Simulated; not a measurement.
**CoGe: strong compression**

One table from this session's results is given with a row withheld; the runs are named, their logs left out.

Program: an electronic-structure code. Level of theory: DFT, PBE, PAW with the program's default frozen-core files, scalar-relativistic. These are calculated values, not measurements.

2 further runs of the same task are left out: 2 that didn't finish.

## The starting structure

It takes space group Pm-3m (No. 221, cubic). The conventional cell has a = 2.719 Å, b = 2.719 Å, c = 2.719 Å, α = 90.00°, β = 90.00°, γ = 90.00°. Co (site symmetry m-3m) is surrounded by 8 Ge at 2.35 Å. Around Ge (site symmetry m-3m) lie 8 Co at 2.35 Å.

As a file:

```cif
data_structure
_symmetry_space_group_name_H-M 'Pm-3m'
_symmetry_Int_Tables_number 221
_cell_length_a 2.7189
_cell_length_b 2.7189
_cell_length_c 2.7189
_cell_angle_alpha 90.000
_cell_angle_beta 90.000
_cell_angle_gamma 90.000
_cell_volume 20.10
loop_
_atom_site_label
_atom_site_type_symbol
_atom_site_symmetry_multiplicity
_atom_site_Wyckoff_symbol
_atom_site_fract_x
_atom_site_fract_y
_atom_site_fract_z
_atom_site_occupancy
Co1 Co 1 a 0.00000 0.00000 0.00000 1
Ge1 Ge 1 b 0.50000 0.50000 0.50000 1
```

The file gives the conventional cell by its symmetry; the runs use the cell typed in the input.

Whether this phase is the stable one at these pressures isn't tested.

Atoms are numbered in the order of the input: Co1, Ge2.

Set-up of the first run:

Contents of input.yaml:

```yaml
crystal:
  lattice:
    - [2.718945457, 0.0, 0.0]
    - [0.0, 2.718945457, 0.0]
    - [0.0, 0.0, 2.718945457]
  atoms:
    - { symbol: Co, position: [0.0, 0.0, 0.0], spin: 1.7 }
    - { symbol: Ge, position: [0.5, 0.5, 0.5] }
magnetization:
  spin_polarized: true
kpoints:
  mp_grid: { grid: [15, 15, 15] }
scf:
  occupations: { method: fermi_dirac, width: 0.08 }
hamiltonian:
  xc: pbe
  pseudopotentials: { kind: paw }
output:
  forces: true
  stress: true
relax:
  f_tol: 0.005
  max_steps: 40
  cell: {}
```

The run is started by

```bash
$ dft run input.yaml --threads 1 --pin off --max-ram 3072MiB --backend cpu --events-out ev --progress --plain --runs-dir out
```

Among the steps run: Cell relaxed at zero pressure, PAW; Volume scaled by 1, PAW; Volume scaled by 0.9, PAW; Volume scaled by 0.8, PAW; Volume scaled by 0.7, PAW; Volume scaled by 0.6, PAW; Volume scaled by 0.5, PAW; Volume scaled by 0.4, PAW; Volume scaled by 0.4, PAW (cutoff 600 eV).

One table of the session follows, with a row left open; its other results are not shown here.

| method | volume over the first | volume (Å³/atom) | pressure (GPa) | moment Co1 (μB) |
| --- | --- | --- | --- | --- |
| PAW | 1 | ? | ? | ? |
| PAW | 0.9 | 11.282 | 20.97 | 0.62 |
| PAW | 0.8 | 10.028 | 58.46 | 0.39 |
| PAW | 0.7 | 8.775 | 128.86 | 0.00 |
| PAW | 0.6 | 7.521 | 267.70 | 0.00 |
| PAW | 0.5 | 6.268 | 557.66 | 0.00 |
| PAW | 0.4 | 5.014 | 1227.19 | 0.00 |
| PAW (cutoff 600 eV) | 0.4 | 5.014 | 1225.64 | 0.00 |

Estimate the missing values for PAW, 1.

The run gave: volume (Å³/atom): 12.536; pressure (GPa): 0.01; moment Co1 (μB): 0.78. In the column «volume (Å³/atom)» it is the highest.

To keep in mind: Warnings in the runs' records: seeded moment not kept.

Time and hardware: 9 timed runs behind this (inputs of 2 atoms) took 8.3 to 69 s of wall time each (median 12 s), on one thread of Arm Neoverse V1. The hosts were shared, and the program was a development build.
